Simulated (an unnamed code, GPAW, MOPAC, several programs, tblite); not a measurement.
MoGe₂N₄ (MoSi2N4-type monolayer) from semi-empirical methods to plane-wave DFT

MoGe₂N₄ as a MoSi2N4-type monolayer, relaxed with r2SCAN in the unnamed code, was computed with several methods. In-plane lattice: a = 2.999 Å, b = 2.999 Å, γ = 120.0°; thickness between the outer nuclei 7.32 Å. Mo has 6 N at 2.11 Å; N has 1 Ge at 1.85 Å and 3 Mo at 2.11 Å; Ge has 4 N at 1.83–1.85 Å; N has 3 Ge at 1.83 Å. Simulation only: spin-unpolarised, and no claim that this is the phase found in nature.

```
Mo N Ge
1.0
     2.99877    0.00000    0.00000
    -1.49939    2.59701    0.00000
     0.00000    0.00000   38.90928
Mo N Ge
1 4 2
Direct
  0.00000 0.00000 0.33411
  0.33333 0.66667 0.36526
  0.33333 0.66667 0.30296
  0.66667 0.33333 0.42819
  0.66667 0.33333 0.24003
  0.33333 0.66667 0.41292
  0.33333 0.66667 0.25530
```
Two periodic directions, a and b.

Gaps and times are for a single point on this cell. Times are rough, from shared hosts (Arm Neoverse V1), and each method has its own mesh and cell size. PM7 (MOPAC), GFN1-xTB (tblite), GFN2-xTB (tblite) treat a cluster of cells at its zone centre, which samples few k points: where these miss a band edge, the gap comes out too large for that reason alone. Gaps from k meshes are read at a limited set of points (mesh, symmetry points, PBE's band edges), so each method's own least gap may be somewhat smaller. xTB and the PM methods were fitted mostly to molecules, and can miss a solid's gap by electronvolts. GLLB-SC's gap includes the derivative discontinuity. d marks a direct gap, i an indirect one (no mark: not told apart), a dash a value that wasn't computed or didn't pass its checks.

```json
{"method": "GFN1-xTB (tblite)", "kind": "tight binding", "gap (eV)": "1.33", "atoms computed": "112"}
{"method": "light PBE (260 eV, its own mesh)", "kind": "light plane-wave", "gap (eV)": "1.06 i", "atoms computed": "7", "processor time": "8.3 s"}
{"method": "GFN2-xTB (tblite)", "kind": "tight binding", "gap (eV)": "1.42", "atoms computed": "112"}
{"method": "PM7 (MOPAC)", "kind": "semi-empirical", "gap (eV)": "3.10", "atoms computed": "112"}
{"method": "PBE", "kind": "semilocal", "gap (eV)": "1.06 i", "atoms computed": "7", "processor time": "34 s"}
{"method": "GLLB-SC (GPAW)", "kind": "model potential", "gap (eV)": "1.40", "atoms computed": "7"}
{"method": "r2SCAN", "kind": "semilocal", "gap (eV)": "1.10 i", "atoms computed": "7", "processor time": "70 s"}
```

Against r2SCAN (1.10 eV) the nearest gap at the points sampled is that of light PBE (260 eV, its own mesh) (-0.04 eV) and the farthest that of PM7 (MOPAC) (+2.00 eV). r2SCAN is only a yardstick of convenience: semilocal gaps usually lie below measured ones, which GLLB-SC and hybrids aim to mend.

Runs without a result: PM6 (MOPAC) (single point, out of time).

The runs are scalar-relativistic, without spin-orbit coupling.
